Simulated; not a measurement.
## ThSb in the rocksalt structure

**The experiment.** The Crystallography Open Database holds a cell as deposited of cubic ThSb (space group Fm-3m), temperature not stated (1963): a = 6.318 Å, 31.52 Å³/atom.

Computed with an electronic-structure code (plane waves, PAW, 500 eV cutoff): r²SCAN, scalar-relativistic, no spin polarisation, Γ-centred 10×10×10 mesh, 0.05 eV Gaussian smearing. The datasets are the program's generated set soft_2.

```cif
data_structure
_symmetry_space_group_name_H-M 'P 1'
_symmetry_Int_Tables_number 1
_cell_length_a 4.5077
_cell_length_b 4.5077
_cell_length_c 4.5077
_cell_angle_alpha 60.000
_cell_angle_beta 60.000
_cell_angle_gamma 60.000
_cell_volume 64.77
loop_
_atom_site_label
_atom_site_type_symbol
_atom_site_fract_x
_atom_site_fract_y
_atom_site_fract_z
_atom_site_occupancy
Th1 Th 0.50000 0.50000 0.50000 1
Sb1 Sb 0.00000 0.00000 0.00000 1
```

The start was a prototype's sites filled with these elements; the Crystallography Open Database holds the compound in this structure.

The cell above was scaled in volume, its shape and atoms being fixed by the lattice's symmetry. Energies are counted from the cell above.

Cell and atoms are those of this level's equilibrium.

```json
{"V (Å³/atom)": "31.089", "ΔE (meV/atom)": "14.41", "P from the stress (GPa)": "3.71"}
{"V (Å³/atom)": "31.736", "ΔE (meV/atom)": "3.45", "P from the stress (GPa)": "1.76"}
{"V (Å³/atom)": "32.384", "ΔE (meV/atom)": "0.00", "P from the stress (GPa)": "0.00"}
{"V (Å³/atom)": "33.032", "ΔE (meV/atom)": "3.29", "P from the stress (GPa)": "-1.58"}
{"V (Å³/atom)": "33.679", "ΔE (meV/atom)": "12.63", "P from the stress (GPa)": "-3.00"}
{"V (Å³/atom)": "34.651", "ΔE (meV/atom)": "36.69", "P from the stress (GPa)": "-4.87"}
```

Question: Do the energies and the pressures agree? Compare −ΔE/ΔV between neighbouring points (1 meV/Å³ = 0.1602 GPa) with the mean of their pressures.

Answer: 
| interval (Å³/atom) | −ΔE/ΔV (GPa) | mean P (GPa) |
| --- | --- | --- |
| 31.09 to 31.74 | 2.7 | 2.7 |
| 31.74 to 32.38 | 0.9 | 0.9 |
| 32.38 to 33.03 | -0.8 | -0.8 |
| 33.03 to 33.68 | -2.3 | -2.3 |
| 33.68 to 34.65 | -4.0 | -3.9 |
They differ by 0.03 GPa at most.

Question: What do the two routes give for V0, B0 and B0′?

Answer: A third-order Birch–Murnaghan fit of the energies: V0 = 32.38 Å³/atom, B0 = 83 GPa, B0′ = 4.3. A polynomial of P in ln V, with B = −dP/d ln V at P = 0: V0 = 32.38 Å³/atom, B0 = 83 GPa, B0′ = 4.3.

B0·V0 = 83.3 GPa × 32.38 Å³ = 16.84 eV/atom sets the scale: near the minimum ΔE ≈ ½ B0 V0 x², with x = V/V0 − 1, and a pressure of 0.8 GPa squeezes the volume by about 1 %. At the ends of the curve: x = −4.0 % predicts 13.4 meV/atom and the run gives 14.4; x = +7.0 % predicts 41.4 meV/atom and the run gives 36.7. The curve is steeper than the parabola on the compressed side and flatter on the expanded side: the bulk modulus rises with pressure.

**Comparison.** The computed cell (6.375 Å, 32.38 Å³/atom) differs from the database's by +2.7 % in volume, about +0.9 % in length. The static lattice lacks zero-point motion and thermal expansion, roughly 0.5 to 1.2 % in volume at 300 K (room temperature assumed) by Grüneisen's rule, γ·3k_BT/(B0·V0) with γ of 1 to 2.5, so this level's own overestimate is larger than the figure, nearer 3.2 to 3.9 %. Spin–orbit coupling, left out, also moves the volume of such heavy elements' compounds.

These numbers lack spin–orbit coupling. The cell is a metal with an odd number of electrons, and spin polarisation wasn't tried.

Run times: 6 of the runs behind this (r2SCAN single point; inputs of 2 atoms) took 2.2 to 10 s of wall time each (median 2.4 s), on 2 threads (processor not recorded). Launch command: `dft run input.yaml --threads 2 --pin off --max-ram 2662MiB --backend cpu --events-out ev --progress --plain --runs-dir out`. The program was a development build.
